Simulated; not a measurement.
# PbI2 (001): surface energy and levels

Aim: for PbI2, cut the (001) surface, relax it and get its surface energy and levels.

Computed with an electronic-structure code (DFT PBE+D3(BJ), scalar-relativistic, plane waves, PAW, unless a step's input says otherwise).

5 further runs of the same task are left out: 3 that didn't finish, 2 set aside as unsound or not needed.

## 1. The system as given

Symmetry: P-3m1, No. 164, trigonal system. The conventional cell has a = 4.553 Å, b = 4.553 Å, c = 6.979 Å, α = 90.00°, β = 90.00°, γ = 120.00°. Pb (site symmetry -3m) is surrounded by 6 I at 3.24 Å. I (site symmetry 3m) is surrounded by 3 Pb at 3.24 Å.

As a file:

```cif
data_structure
_symmetry_space_group_name_H-M 'P 1'
_symmetry_Int_Tables_number 1
_cell_length_a 4.5526
_cell_length_b 4.5526
_cell_length_c 6.9795
_cell_angle_alpha 90.000
_cell_angle_beta 90.000
_cell_angle_gamma 120.000
_cell_volume 125.28
loop_
_atom_site_label
_atom_site_type_symbol
_atom_site_fract_x
_atom_site_fract_y
_atom_site_fract_z
_atom_site_occupancy
Pb1 Pb 0.00000 0.00000 0.00000 1
I1 I 0.33333 0.66667 0.27108 1
I2 I 0.66667 0.33333 0.72892 1
```

It is the result of an earlier relaxation at this level (volume 41.76 Å³/atom; gap on the mesh: 2.18 eV).

## 2. The bulk's band edges

The input, input.yaml:

```yaml
crystal:
  lattice:
    - [4.5526101398, 0.0, 0.0]
    - [-2.2763050699, 3.9426760345, 0.0]
    - [0.0, 0.0, 6.9794772059]
  atoms:
    - { symbol: Pb, position: [0.0, 0.0, 0.0] }
    - { symbol: I, position: [0.3333333333, 0.6666666667, 0.2710839034] }
    - { symbol: I, position: [0.6666666667, 0.3333333333, 0.7289160966] }
basis:
  ecutwfc: 420
kpoints:
  mp_grid: { grid: [9, 9, 4] }
  band_path: { path: [VBM, CBM], npoints: 2 }
hamiltonian:
  xc: pbe
  dispersion: d3bj
scf:
  occupations: { method: gaussian, width: 0.02 }
output:
  forces: true
  stress: true
  eigenvalues: true
```

Launch:

```
> dft run input.yaml --threads 2 --pin off --max-ram 5632MiB --backend cpu --events-out ev --progress --plain --runs-dir out
```

What it wrote, shortened:

```text
[...]
SCF converged after 6 iterations
Free energy (F): -26935.100321 eV
[...]
E sigma→0 (E₀):  -26935.100321 eV
Fermi energy:    6.324306 eV
[...]
--- Forces (eV/Å), atoms counted from 1 ---
  atom   1  Pb     0.00000000     0.00000000     0.00000000
  atom   2  I     -0.00000000    -0.00000000     0.00115813
  atom   3  I      0.00000000     0.00000000    -0.00115813
[...]
--- Stress (GPa, compression-positive) ---
        0.043031       0.000000       0.000000
        0.000000       0.043031      -0.000000
        0.000000      -0.000000       0.012026
  P = ⅓ Tr σ = 0.0327 GPa (0.327 kbar)
--- Band table (eV; the first three rows and the last of 43) ---
[...]
```

Wall time 12 s (2 threads of Arm Neoverse V1, shared host); peak memory 0.45 GiB.

## 3. Changing settings: symmetry.detect false

Changes to input.yaml since step 2:

```diff
@@ -9,2 +9,3 @@
     - { symbol: I, position: [0.6666666667, 0.3333333333, 0.7289160966] }
+  symmetry: { detect: false }
 basis:
@@ -13,3 +14,2 @@
   mp_grid: { grid: [9, 9, 4] }
-  band_path: { path: [VBM, CBM], npoints: 2 }
 hamiltonian:
@@ -21,3 +21,3 @@
   forces: true
+  eigenvalues: true
   stress: true
-  eigenvalues: true
```

Launch:

```
> dft run input.yaml --threads 2 --pin off --max-ram 5632MiB --backend cpu --events-out ev --progress --plain --runs-dir out
```

What it wrote, shortened:

```text
Warning: RAYON_NUM_THREADS=2 ignored (pool sized by the plan → 2); use --threads N
[...]
Pseudopotentials: kind: paw
Pseudopotential: Pb, paw, valence charge 14, recommended cutoff 420 eV (normal), Pb.paw
Pseudopotential: I, paw, valence charge 17, recommended cutoff 420 eV (normal), I.paw
Functional definition: PBE
[...]
Crystal: 3 atoms, lattice volume = 125.278 Å³
Basis set: ecut = 420 eV, 2453 PW (Γ), exchange–correlation on 64×64×96 points (8 copies of the dense FFT grid, shifted against one another)
Bands: 29, of which v1, the nominal top of the filled ones, is band 24 counted from 1 (23 counted from 0)
Symmetry: 1 space group operations
k-points: 163 of 324 (time reversal used)
[...]
SCF iter   1: F=—  HF=-26935.101841 eV  |F-HF|=—  |Δ(HF+E_count)|=         —  Δρ=6.29e-4  dr2=3.53e-4  ethr=1.77e-3  ⟨swp⟩=9.0  Hψ=24331  notcnv=0
[...]
SCF iter   6: F=-26935.100321 eV  HF=-26935.100321 eV  |F-HF|=3.82e-9  |Δ(HF+E_count)|=   7.10e-7  Δρ=4.07e-6  dr2=2.08e-8  ethr=2.08e-10  ⟨swp⟩=5.3  Hψ=23790  notcnv=0
[...]
SCF converged after 6 iterations
Free energy (F): -26935.100321 eV
[...]
E sigma→0 (E₀):  -26935.100321 eV
Fermi energy:    6.324305 eV
[...]
--- Forces (eV/Å), atoms counted from 1 ---
  atom   1  Pb     0.00000005     0.00000001     0.00000111
  atom   2  I     -0.00000008    -0.00000008     0.00115749
  atom   3  I      0.00000000     0.00000013    -0.00115891
[...]
--- Stress (GPa, compression-positive) ---
        0.043028       0.000000      -0.000000
        0.000000       0.043027      -0.000000
       -0.000000      -0.000000       0.012023
  P = ⅓ Tr σ = 0.0327 GPa (0.327 kbar)
--- Band table (eV; the first three rows and the last of 163) ---
[...]
```

It took 26 s on 2 threads of Arm Neoverse V1, shared host; peak memory 0.67 GiB.

```csv
run,ending,energy change,pressure (GPa),gap (eV),force (eV/Å),cycles,time
step 2,converged,0,0.0,2.18,0.00,6,12 s
variant,converged,0.0 meV/atom,0.0,2.18,0.00,6,26 s
```

Energy and cycle count are those of the reference, so the change (use of symmetry) left the result and the number of cycles as they were.

This run fixes the bulk's energy and where its band edges lie against its mean electrostatic potential. Its energy with the smearing taken to zero: -8978.3668 eV/atom.

## 4. Cutting the (001) slab

Planes are indexed in the bulk's conventional cell (P-3m1 (No. 164)), a = 4.553 Å, b = 4.553 Å, c = 6.979 Å, α = 90.00°, β = 90.00°, γ = 120.00°.

Cut from the relaxed bulk: a (001) slab, 10.8 Å thick as cut, with 15 Å of vacuum; its outer planes are I (top) and I (bottom).

The slab as cut. Its planes from the bottom up:

```csv
plane,atoms per cell,height over the lowest (Å)
1,I,0.00
2,Pb,1.89
3,I,3.78
4,I,6.98
5,Pb,8.87
6,I,10.76
```

## 5. The slab as cut, atoms at the bulk's places

A dipole layer in the vacuum cancels the field that periodic copies would set up if the slab's two faces differ.

The input, input.yaml:

```yaml
crystal:
  lattice:
    - [4.5526101398, 0.0, 0.0]
    - [-2.2763050699, 3.9426760346, 0.0]
    - [0.0, 0.0, 25.7635250558]
  atoms:
    - { symbol: I, position: [0.6666666667, 0.3333333333, 0.2911092323] }
    - { symbol: Pb, position: [0.0, 0.0, 0.3645473166] }
    - { symbol: I, position: [0.3333333333, 0.6666666667, 0.4379854009] }
    - { symbol: I, position: [0.6666666667, 0.3333333333, 0.5620145991] }
    - { symbol: Pb, position: [0.0, 0.0, 0.6354526834] }
    - { symbol: I, position: [0.3333333333, 0.6666666667, 0.7088907677] }
basis:
  ecutwfc: 420
kpoints:
  mp_grid: { grid: [6, 6, 1] }
hamiltonian:
  xc: pbe
  dispersion: d3bj
scf:
  occupations: { method: gaussian, width: 0.05 }
output:
  forces: true
  eigenvalues: true
  write_density: true
  write_potential: true
  elf: true
  volumetric_format: npy
efield:
  axis: 3
  dipole_correction: true
  ramp_width: 0.04
```

Launch:

```
> dft run input.yaml --threads 2 --pin off --max-ram 5632MiB --backend cpu --events-out ev --progress --plain --runs-dir out
```

What it wrote:

```text
Warning: RAYON_NUM_THREADS=2 ignored (pool sized by the plan → 2); use --threads N
Engine: dft, aarch64-unknown-linux-gnu
Pseudopotentials: kind: paw
Pseudopotential: I, paw, valence charge 17, recommended cutoff 420 eV (normal), I.paw
Pseudopotential: Pb, paw, valence charge 14, recommended cutoff 420 eV (normal), Pb.paw
Functional definition: PBE
  parameter kappa = 0.804
  parameter beta = 0.06672455060314922
  exchange = pbe_x(kappa = kappa, mu = beta*pi^2/3)
  correlation = pbe_c(beta = beta)
Crystal: 6 atoms, lattice volume = 462.442 Å³
Basis set: ecut = 420 eV, 9117 PW (Γ), exchange–correlation on 64×64×360 points (8 copies of the dense FFT grid, shifted against one another)
Bands: 58, of which v1, the nominal top of the filled ones, is band 48 counted from 1 (47 counted from 0)
Symmetry: 6 space group operations
k-points: 7 of 36 (time reversal used)
Non-local potential: I, projectors of the file, l = 0: 2, l = 1: 2, l = 2: 2, l = 3: 2
Non-local potential: Pb, projectors of the file, l = 0: 2, l = 1: 2, l = 2: 2, l = 3: 2
PAW form: soft (Blöchl's): semilocal exchange-correlation on the pseudo side does not see the compensation charge
PAW one-centre angular grid: I, 590 points (default); XC on 64 Gauss nodes
PAW one-centre angular grid: Pb, 590 points (default); XC on 64 Gauss nodes
Initial density: superposition of atomic densities (neutral atoms: chi_scale 0, normalization atom), corrected by the library's trained network
Initial wavefunctions: pseudopotential atomic-orbital guess
Functional: x = pbe(κ = 0.804, μ = 0.2195149727645171), c = pbe(β = 0.06672455060314922)
SCF iter   1: F=—  HF=-53869.965043 eV  |F-HF|=—  |Δ(HF+E_count)|=         —  Δρ=5.91e-4  dr2=8.02e-3  ethr=1.77e-3  p=0.000 e·Å  D=2.74e-14 V/Å  ΔV_dip=-0.00 eV  dr2_dipole=1.16e-8  V_vac-E_F(+/−)=5.17/5.17 eV  ⟨swp⟩=11.3  Hψ=2032  notcnv=0
efield: sawtooth ramp at fractional position 0.9800 (placed from the atoms, in the widest stretch of the axis that holds none; the zero of the levels goes with the place), width 0.0400; the density the first Hamiltonian is built on has a dipole p = 0.000 e·Å; the dipole correction subtracts the counter field D = 2.74e-14 V/Å, which shifts the + side's vacuum level by -0.00 eV against the − side's; the planar-averaged density in the ramp window peaks in size at 9.5e-6 e/Å³
preconditioner: auto → Resta (q_TF=auto, 2.099 Å⁻¹)  ε∞=1.9  [insulator: Δε(μ)=2.457 eV  Ē_g=13.282 eV  σ=0.050 eV  W_gap=1.00  n_scr=82 (ndim 8)  ℏωp=12.9 eV  f_vac=0.473  D(μ)=0.00/eV (n_scr^D=0)  ε∞_Penn≈1.9  vacuum switching on, ρ_ref=1.3e-2 e/Å³]
SCF iter   2: F=—  HF=-53869.967420 eV  |F-HF|=—  |Δ(HF+E_count)|=   2.38e-3  Δρ=5.48e-4  dr2=8.70e-3  ethr=8.36e-6  p=0.000 e·Å  D=2.15e-5 V/Å  ΔV_dip=-0.00 eV  dr2_dipole=1.16e-7  V_vac-E_F(+/−)=5.04/5.04 eV  ⟨swp⟩=2.6  Hψ=860  notcnv=0  defer=26
SCF iter   3: F=—  HF=-53869.966518 eV  |F-HF|=—  |Δ(HF+E_count)|=   9.02e-4  Δρ=2.43e-4  dr2=5.13e-4  ethr=8.36e-6  p=-0.000 e·Å  D=-2.13e-5 V/Å  ΔV_dip=0.00 eV  dr2_dipole=1.12e-8  V_vac-E_F(+/−)=5.07/5.07 eV  ⟨swp⟩=1.9  Hψ=431  notcnv=0  defer=26
SCF iter   4: F=—  HF=-53869.966866 eV  |F-HF|=—  |Δ(HF+E_count)|=   3.48e-4  Δρ=1.32e-4  dr2=2.81e-4  ethr=5.34e-7  p=0.000 e·Å  D=1.74e-5 V/Å  ΔV_dip=-0.00 eV  dr2_dipole=2.28e-8  V_vac-E_F(+/−)=5.03/5.03 eV  ⟨swp⟩=2.0  Hψ=716  notcnv=0  defer=26
SCF iter   5: F=—  HF=-53869.966829 eV  |F-HF|=—  |Δ(HF+E_count)|=   3.71e-5  Δρ=4.86e-5  dr2=1.17e-5  ethr=2.93e-7  p=-0.000 e·Å  D=-7.10e-6 V/Å  ΔV_dip=0.00 eV  dr2_dipole=4.55e-9  V_vac-E_F(+/−)=5.04/5.04 eV  ⟨swp⟩=2.0  Hψ=447  notcnv=0  defer=26
SCF iter   6: F=—  HF=-53869.966982 eV  |F-HF|=—  |Δ(HF+E_count)|=   1.53e-4  Δρ=2.05e-5  dr2=3.89e-6  ethr=1.22e-8  p=0.000 e·Å  D=2.82e-5 V/Å  ΔV_dip=-0.00 eV  dr2_dipole=6.59e-8  V_vac-E_F(+/−)=5.03/5.03 eV  ⟨swp⟩=2.0  Hψ=504  notcnv=0  defer=26
SCF iter   7: F=—  HF=-53869.966982 eV  |F-HF|=—  |Δ(HF+E_count)|=   5.60e-7  Δρ=6.51e-6  dr2=8.97e-7  ethr=4.05e-9  p=-0.000 e·Å  D=-7.23e-5 V/Å  ΔV_dip=0.00 eV  dr2_dipole=4.68e-7  V_vac-E_F(+/−)=5.03/5.03 eV  ⟨swp⟩=3.0  Hψ=716  notcnv=0  defer=26
SCF iter   8: F=—  HF=-53869.966982 eV  |F-HF|=—  |Δ(HF+E_count)|=   1.50e-7  Δρ=3.04e-6  dr2=1.35e-7  ethr=9.34e-10  p=0.000 e·Å  D=2.82e-5 V/Å  ΔV_dip=-0.00 eV  dr2_dipole=6.79e-8  V_vac-E_F(+/−)=5.03/5.03 eV  ⟨swp⟩=2.1  Hψ=487  notcnv=0  defer=26
SCF iter   9: F=-53869.966982 eV  HF=-53869.966982 eV  |F-HF|=9.88e-9  |Δ(HF+E_count)|=   1.05e-7  Δρ=7.31e-7  dr2=5.56e-9  ethr=1.04e-10  p=0.000 e·Å  D=4.73e-6 V/Å  ΔV_dip=-0.00 eV  dr2_dipole=2.01e-9  V_vac-E_F(+/−)=5.03/5.03 eV  ⟨swp⟩=19.1  Hψ=3173  notcnv=0
SCF 1 converged in 9 iterations: F = -53869.966982 eV  dr2 = 5.56e-9
WARN: The output density's exchange-correlation potential varies sharply where the density is thin. Do not read a vacuum level from v_tot or v_xc, or from such a field of the output density. On a cell that repeats whose density bears no net charge and no dipole along the vacuum's axis use v_es (v_loc + v_h of the components); under efield.dipole_correction with no amplitude use v_es + v_field, which holds any external_charges[].barrier, or the levels of the report's work_function block, which leave it out; under a non-zero efield.amplitude the vacuum is tilted and has no level; on a cell that repeats and bears such a dipole with no correction it is tilted too, and efield.dipole_correction with no amplitude gives each side of its ramp a level where efield: is served; in a cell that repeats whose density bears a net charge (total_charge, or a fill off its count) it is curved and has none; of a slab under crystal.periodic whose density bears no net charge use v_es, which has a level on each side, short of where the two are joined; of another it falls or rises all the way out and has none; of a slab beside external_charges read slab_vacuum_level instead, which it has where they leave it neutral. The grid or the basis barely resolves most such structure, and the values can differ between equally converged runs; as a rule a tighter scf.convergence.dr2_threshold does not remove it. Where the density itself ripples (under the LDA too) a higher basis.ecutwfc lessens it. The files hold the spikes' plane waves up to the density's cutoff. Files: v_tot_of_output_density and the like, and their columns of v_z.tsv (output.write_potential); v_xc_of_output_density and the like, and their columns of v_comp_z.tsv (output.write_potential_components). Measured: with its Gaussian average of σ = 0.25 Å subtracted twice, the exchange-correlation potential is over 0.1 eV at 6 of the grid points where the equally averaged density (valence and model cores) is under 1e-3 e/Å³, and 0.105 eV at the most among them, at an averaged density of 9.4e-4 e/Å³. The input density's (outcome.potential() and, of a run that writes arrays, v_tot and v_xc) is over 0.1 eV, so measured, at 12 points of its own thin density, 0.102 eV at the most. See output.write_potential in the manual, Limitations
SCF converged after 9 iterations
Free energy (F): -53869.966982 eV
Harris-Foulkes:  -53869.966982 eV  (|F-HF|=9.88e-9)
Internal energy: -53869.966982 eV  (E = F + TS)
E sigma→0 (E₀):  -53869.966982 eV
Fermi energy:    1.071175 eV
Dipole field:    D = -0.000035 V/Å  (p = -0.000089 e·Å, saw-weighted, corrected)
Work function:   Φ+ = 5.0337 eV   Φ− = 5.0328 eV
Levels:          The Fermi level and band energies are counted from a zero that moves with the ramp; work functions are not
--- Per-component energies (eV) ---
  E_band       = -2235.188786
  E_kinetic    = 1327.106282
  E_local      = -56942.460321  (includes V_loc(G=0)·N_el)
  E_nonlocal   = 336.029314
  E_hartree    = 28073.554440
  E_xc         = -953.742334
  E_vxc        = -778.438593  (∫ρ·V_xc dr)
  E_paw        = -40069.693034  (= ΣΔE_a)
  E_vpaw       = -2324.535839  (= ΣTr[D̂ρ^β])
  E_aug_tail   = 0.000080  (compensation charges beyond the density's cutoff)
  E_efield     = 0.000000  (sawtooth field / dipole correction)
  E_vefield    = 0.000000  (∫n·V_field dr)
  E_ewald      = 14360.796680
  E_disp       = -1.558088  (pairwise vdW)
  E_smearing   = -0.000000  (= −TS)
  E_closure    = -0.000000  (closes the sum)
  Σ components = -53869.966982   (vs F -53869.966982, Δ=0.00e0)
--- Forces (eV/Å), atoms counted from 1 ---
  atom   1  I      0.00000000     0.00000000    -0.03453823
  atom   2  Pb     0.00000000    -0.00000000     0.01793099
  atom   3  I      0.00000000    -0.00000000     0.01046924
  atom   4  I      0.00000000     0.00000000    -0.01043016
  atom   5  Pb    -0.00000000     0.00000000    -0.01801291
  atom   6  I      0.00000000    -0.00000000     0.03457796
  max |Σ_I F_I| component: 3.12e-6 eV/Å
--- Band table (eV; the first three rows and the last of 7) ---
  k-point 0: bands = ["-43.8968", "-43.8968", "-43.8961", "-43.8961", "-43.8957", "-43.8957", "-43.8896", "-43.8896", "-43.8895", "-43.8895", "-43.8674", "-43.8673", "-43.8669", "-43.8669", "-43.8668", "-43.8668", "-43.8615", "-43.8615", "-43.8614", "-43.8614", "-16.1587", "-16.1587", "-16.1586", "-16.1586", "-16.1430", "-16.1429", "-16.1375", "-16.1375", "-16.1375", "-16.1375", "-12.1218", "-12.0141", "-11.6094", "-11.4855", "-6.8984", "-6.7939", "-1.7643", "-1.1495", "-1.0770", "-1.0770", "-0.9805", "-0.9805", "-0.8166", "-0.8166", "-0.7850", "-0.7288", "-0.7288", "-0.1588", "2.2994", "2.4447", "3.2229", "3.2229", "3.3225", "3.3225", "5.5136", "5.6214", "6.4923", "6.5165"]
  k-point 1: bands = ["-43.8968", "-43.8968", "-43.8961", "-43.8961", "-43.8957", "-43.8957", "-43.8896", "-43.8895", "-43.8895", "-43.8895", "-43.8674", "-43.8672", "-43.8669", "-43.8669", "-43.8668", "-43.8668", "-43.8615", "-43.8614", "-43.8614", "-43.8613", "-16.1670", "-16.1670", "-16.1549", "-16.1548", "-16.1413", "-16.1412", "-16.1389", "-16.1388", "-16.1367", "-16.1367", "-12.0029", "-11.9013", "-11.5372", "-11.4270", "-6.9785", "-6.9155", "-2.1264", "-1.7686", "-1.6239", "-1.3798", "-1.3738", "-1.3419", "-1.2655", "-0.8361", "-0.8293", "-0.6981", "-0.2942", "-0.1591", "2.7585", "2.9543", "3.3048", "3.4395", "3.5249", "3.5560", "5.8155", "5.8993", "6.2956", "6.6429"]
  k-point 2: bands = ["-43.8968", "-43.8968", "-43.8961", "-43.8960", "-43.8958", "-43.8957", "-43.8895", "-43.8895", "-43.8894", "-43.8894", "-43.8673", "-43.8672", "-43.8669", "-43.8669", "-43.8668", "-43.8668", "-43.8615", "-43.8614", "-43.8613", "-43.8612", "-16.1859", "-16.1858", "-16.1506", "-16.1505", "-16.1451", "-16.1451", "-16.1320", "-16.1319", "-16.1318", "-16.1317", "-11.7152", "-11.6359", "-11.3987", "-11.3296", "-7.2258", "-7.2021", "-2.9109", "-2.6389", "-2.1805", "-1.8090", "-1.7914", "-1.6621", "-1.2817", "-1.0050", "-0.9524", "-0.7694", "-0.6661", "-0.4095", "2.8880", "3.1618", "3.6849", "3.8153", "3.8720", "4.1740", "5.5027", "5.8631", "6.5276", "6.6038"]
  k-point 6: bands = ["-43.8967", "-43.8967", "-43.8962", "-43.8959", "-43.8959", "-43.8957", "-43.8895", "-43.8894", "-43.8894", "-43.8894", "-43.8673", "-43.8672", "-43.8669", "-43.8669", "-43.8668", "-43.8668", "-43.8614", "-43.8614", "-43.8612", "-43.8612", "-16.1743", "-16.1742", "-16.1740", "-16.1740", "-16.1361", "-16.1361", "-16.1361", "-16.1361", "-16.1300", "-16.1299", "-11.3739", "-11.3739", "-11.3347", "-11.3346", "-7.4504", "-7.4414", "-2.8347", "-2.8347", "-2.5584", "-2.5584", "-2.5553", "-2.3534", "-1.4060", "-1.4060", "-0.9500", "-0.9499", "-0.5910", "-0.2554", "3.4504", "3.4504", "3.9270", "3.9270", "4.1988", "4.4362", "6.6522", "7.2103", "7.3110", "7.3111"]
```

It took 13 s on 2 threads of Arm Neoverse V1, shared host; peak memory 0.72 GiB.

This gives gap on the mesh 2.46 eV; ionisation potential 6.26 eV; electron affinity 3.81 eV.

Density in a lattice plane of the grid's cell (edges 4.55 and 25.76 Å, at 0.000 of the third edge), which holds Pb.

Ten even steps from ' ' (0.00 e/Å³) to '@' (6.27 e/Å³):
```
            
            
            
            
            
            
@@::      ::
..          
            
            
            
..          
@@::      ::
            
            
            
            
            
            
            
```
Columns run along the first of these edges and rows up along the second, over one cell in 6 and 20 even steps from the bottom left corner. Atoms in the plane (fractional): Pb at (0.00, 0.36), Pb at (0.00, 0.64).

ELF in the same plane.

Ten even steps from ' ' (0.00) to '@' (0.76):
```
            
            
            
      ..    
    **%%**  
....%%@@%%..
  ++::..::++
++==--**--==
  ..%%@@%%..
            
  ..%%@@%%..
++==--**--==
  ++::..::++
....%%@@%%..
    **%%**  
      ..    
            
            
            
            
```
Columns run along the first of these edges and rows up along the second, over one cell in 6 and 20 even steps from the bottom left corner. Atoms in the plane (fractional): Pb at (0.00, 0.36), Pb at (0.00, 0.64).

Both are smooth fields of the valence electrons: close to the nuclei they are not physical.

Maxima of ELF outside the ion cores: 0.81 beside I, off the lines to its neighbours, 1.3 Å from I.

(Part 1 of 2 ends here.)
